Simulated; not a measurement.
**ThSi2 (AlB2 type): a single-point run**

Aim: a sound single-point run of ThSi2 (AlB2 type). The structure is shown as the input types it.

Computed with an electronic-structure code (DFT PBE, scalar-relativistic, plane waves, PAW, unless a step's input says otherwise).

2 further runs of the same task are left out: 2 set aside as unsound or not needed.

## (1) The starting structure

Symmetry: P6/mmm, No. 191, hexagonal system. The conventional cell has a = 4.125 Å, b = 4.125 Å, c = 4.165 Å, α = 90.00°, β = 90.00°, γ = 120.00°. Th (site symmetry 6/mmm) has 12 Si at 3.16 Å as nearest neighbours. Si (site symmetry -6m2) is surrounded by 3 Si at 2.38 Å and 6 Th at 3.16 Å.

As a file:

```cif
data_structure
_symmetry_space_group_name_H-M 'P6/mmm'
_symmetry_Int_Tables_number 191
_cell_length_a 4.1251
_cell_length_b 4.1251
_cell_length_c 4.1649
_cell_angle_alpha 90.000
_cell_angle_beta 90.000
_cell_angle_gamma 120.000
_cell_volume 61.38
loop_
_atom_site_label
_atom_site_type_symbol
_atom_site_symmetry_multiplicity
_atom_site_Wyckoff_symbol
_atom_site_fract_x
_atom_site_fract_y
_atom_site_fract_z
_atom_site_occupancy
Th1 Th 1 a 0.00000 0.00000 0.00000 1
Si1 Si 2 d 0.33333 0.66667 0.50000 1
```

## (2) The run

input.yaml

```yaml
crystal:
  lattice:
    - [4.125075496717, -2.886762460887e-11, 0.0]
    - [-2.062537748333, 3.5724201727, 0.0]
    - [0.0, 0.0, 4.1649437092]
  atoms:
    - { symbol: Th, position: [0.0, 0.0, 0.0] }
    - { symbol: Si, position: [0.3333333333333, 0.6666666666667, 0.5] }
    - { symbol: Si, position: [0.6666666666667, 0.3333333333333, 0.5] }
basis:
  ecutwfc: 420
  ecutrho_ratio: 4
kpoints:
  mp_grid: { grid: [10, 10, 8] }
hamiltonian:
  xc: pbe
scf:
  occupations: { method: gaussian, width: 0.05 }
  convergence: { dr2_threshold: -1.0e-06 }
  max_iter: 60
output:
  forces: true
  stress: true
```

Run with:

```sh
$ dft run input.yaml --threads 2 --pin off --max-ram 2662MiB --backend cpu --events-out ev --progress --plain --runs-dir out
```

Log:

```text
Error: invalid value for `scf.convergence.dr2_threshold`: must be finite and > 0; got -0.000001 eV
```

Wall time 0.02 s (2 threads, shared host); peak memory 0.06 GiB.

## (3) What went wrong

Nothing was computed: the input was turned down at the start. Its message: «invalid value for `scf.convergence.dr2_threshold`: must be finite and > 0; got -0.000001 eV»

In the input, scf.convergence.dr2_threshold is -1.0e-06. A value lies outside the range that the key allows.

Remedy: delete scf.convergence.dr2_threshold (the default then holds).

## (4) The mended run

Other changes include scf.max_iter, kpoints.band_path, scf.n_extra_bands, output requests.

input.yaml

```yaml
crystal:
  lattice:
    - [4.1250754967, 0.0, 0.0]
    - [-2.0625377483, 3.5724201727, 0.0]
    - [0.0, 0.0, 4.1649437092]
  atoms:
    - { symbol: Th, position: [0.0, 0.0, 0.0] }
    - { symbol: Si, position: [0.3333333333, 0.6666666667, 0.5] }
    - { symbol: Si, position: [0.6666666667, 0.3333333333, 0.5] }
basis:
  ecutwfc: 420
  ecutrho_ratio: 4
kpoints:
  mp_grid: { grid: [10, 10, 8] }
  band_path:
    path:
      - [[0.0, 0.0, 0.0], [0.5, 0.0, 0.0], [0.33333333, 0.33333333, 0.0], [0.0, 0.0, 0.0], [0.0, 0.0, 0.5], [0.5, 0.0, 0.5], [0.33333333, 0.33333333, 0.5], [0.0, 0.0, 0.5]]
      - [[0.5, 0.0, 0.5], [0.5, 0.0, 0.0]]
      - [[0.33333333, 0.33333333, 0.5], [0.33333333, 0.33333333, 0.0]]
    npoints: 14
hamiltonian:
  xc: pbe
scf:
  occupations: { method: gaussian, width: 0.05 }
  n_extra_bands: 13
output:
  forces: true
  stress: true
  eigenvalues: true
  populations: true
  hubbard: { sites: [{ species: Th, l: f }] }
  dos: { projected: true, de: 0.02, nscf_kmesh: { grid: [15, 15, 12] } }
  bader: true
  write_density: true
  write_potential: true
  elf: true
  volumetric_format: npy
```

Run with:

```sh
$ dft run input.yaml --threads 2 --pin off --max-ram 2662MiB --backend cpu --events-out ev --progress --plain --runs-dir out
```

Excerpt of the output:

```text
[...]
Basis set: ecut = 420 eV, 1189 PW (Γ), exchange–correlation on 60×60×60 points (8 copies of the dense FFT grid, shifted against one another)
[...]
k-points: 70 of 800
[...]
SCF iter   1: F=—  HF=-14507.144571 eV  |F-HF|=—  |Δ(HF+E_count)|=         —  Δρ=3.20e-3  dr2=7.48e-3  ethr=1.77e-3  ⟨swp⟩=5.1  Hψ=8113  notcnv=0  defer=14
preconditioner: auto → none  [insulator: Δε(μ)=0.090 eV  Ē_g=12.005 eV  σ=0.050 eV  W_gap=0.55  n_scr=8 (ndim 8)  ℏωp=20.1 eV  f_vac=0.000  D(μ)=1.48/eV (n_scr^D=8)  ε∞_Penn≈3.8]
SCF iter   2: F=—  HF=-14507.142744 eV  |F-HF|=—  |Δ(HF+E_count)|=   1.83e-3  Δρ=1.42e-3  dr2=7.84e-4  ethr=3.74e-5  ⟨swp⟩=1.9  Hψ=2594  notcnv=0  defer=111
[...]
SCF iter   5: F=-14507.142787 eV  HF=-14507.142787 eV  |F-HF|=4.07e-8  |Δ(HF+E_count)|=   5.49e-7  Δρ=6.87e-6  dr2=5.78e-8  ethr=3.51e-9  ⟨swp⟩=2.7  Hψ=1910  notcnv=0  defer=111
SCF iter   6: F=-14507.142787 eV  HF=-14507.142787 eV  |F-HF|=1.51e-10  |Δ(HF+E_count)|=   9.46e-9  Δρ=1.19e-6  dr2=4.83e-10  ethr=2.89e-10  ⟨swp⟩=10.6  Hψ=9918  notcnv=0
[...]
SCF converged after 6 iterations
Free energy (F): -14507.142787 eV
[...]
E sigma→0 (E₀):  -14507.141893 eV
[...]
Fermi energy:    13.211637 eV
[...]
  P = ⅓ Tr σ = -0.0273 GPa (-0.273 kbar)
[...]
```

Run time: 15 s. Hardware: 2 threads of an x86-64 CPU, shared host; peak memory 0.47 GiB.

Density in a lattice plane of the grid's cell (edges 4.13 and 4.13 Å, at 0.500 of the third edge), which holds Si.

Values in e/Å³, 12 rows by 12 columns:
```
0.12 0.14 0.18 0.26 0.38 0.45 0.45 0.38 0.26 0.18 0.14 0.12
0.14 0.18 0.26 0.35 0.38 0.37 0.39 0.36 0.26 0.18 0.14 0.14
0.20 0.26 0.35 0.32 0.18 0.19 0.33 0.36 0.26 0.20 0.18 0.18
0.30 0.38 0.38 0.18 0.06 0.18 0.38 0.38 0.30 0.26 0.26 0.26
0.40 0.45 0.37 0.19 0.18 0.37 0.45 0.41 0.38 0.36 0.36 0.38
0.45 0.45 0.39 0.33 0.38 0.45 0.46 0.45 0.38 0.33 0.39 0.45
0.40 0.38 0.36 0.36 0.38 0.41 0.45 0.37 0.18 0.19 0.37 0.45
0.30 0.26 0.26 0.26 0.30 0.38 0.38 0.18 0.06 0.18 0.38 0.38
0.20 0.18 0.18 0.20 0.26 0.36 0.33 0.19 0.18 0.32 0.35 0.26
0.14 0.14 0.14 0.18 0.26 0.36 0.39 0.37 0.38 0.35 0.26 0.18
0.12 0.12 0.14 0.18 0.26 0.38 0.45 0.45 0.38 0.26 0.18 0.14
0.11 0.12 0.14 0.20 0.30 0.40 0.45 0.40 0.30 0.20 0.14 0.12
```
Columns run along the first of these edges and rows up along the second, over one cell in 12 and 12 even steps from the bottom left corner. Atoms in the plane (fractional): Si at (0.33, 0.67), Si at (0.67, 0.33).

ELF in the same plane.

Values, 12 rows by 12 columns:
```
0.26 0.31 0.43 0.58 0.69 0.74 0.74 0.70 0.58 0.43 0.31 0.26
0.34 0.43 0.57 0.61 0.53 0.48 0.55 0.63 0.57 0.43 0.34 0.31
0.47 0.58 0.61 0.40 0.27 0.25 0.40 0.63 0.58 0.48 0.43 0.43
0.63 0.69 0.53 0.27 0.49 0.27 0.53 0.69 0.63 0.58 0.57 0.58
0.73 0.74 0.48 0.25 0.27 0.49 0.73 0.74 0.69 0.63 0.63 0.70
0.77 0.74 0.55 0.40 0.53 0.73 0.77 0.73 0.53 0.40 0.55 0.74
0.73 0.70 0.63 0.63 0.69 0.74 0.73 0.49 0.27 0.25 0.48 0.74
0.63 0.58 0.57 0.58 0.63 0.69 0.53 0.27 0.49 0.27 0.53 0.69
0.47 0.43 0.43 0.48 0.58 0.63 0.40 0.25 0.27 0.40 0.61 0.58
0.34 0.31 0.34 0.43 0.57 0.63 0.55 0.48 0.53 0.61 0.57 0.43
0.26 0.26 0.31 0.43 0.58 0.70 0.74 0.74 0.69 0.58 0.43 0.31
0.24 0.26 0.34 0.47 0.63 0.73 0.77 0.73 0.63 0.47 0.34 0.26
```
Columns run along the first of these edges and rows up along the second, over one cell in 12 and 12 even steps from the bottom left corner. Atoms in the plane (fractional): Si at (0.33, 0.67), Si at (0.67, 0.33).

Both are smooth fields of the valence electrons: close to the nuclei they are not physical.

Maxima of ELF outside the ion cores: 0.83 beside Si, off the lines to its neighbours, 1.1 Å from Si; 0.77 on the Si–Si line, 1.0 Å from Si.

## (5) Results

```
                           quantity                      value
                          first try                    refused
                              cause         value out of range
                         second try    converged, 6 SCF cycles
energy (zero set by the potentials)             -14507.1428 eV
                           pressure                  -0.03 GPa
                    gap on the mesh  none (metal on this mesh)
                      largest force                 0.000 eV/Å
```

In words: The second try converges in 6 SCF cycles.
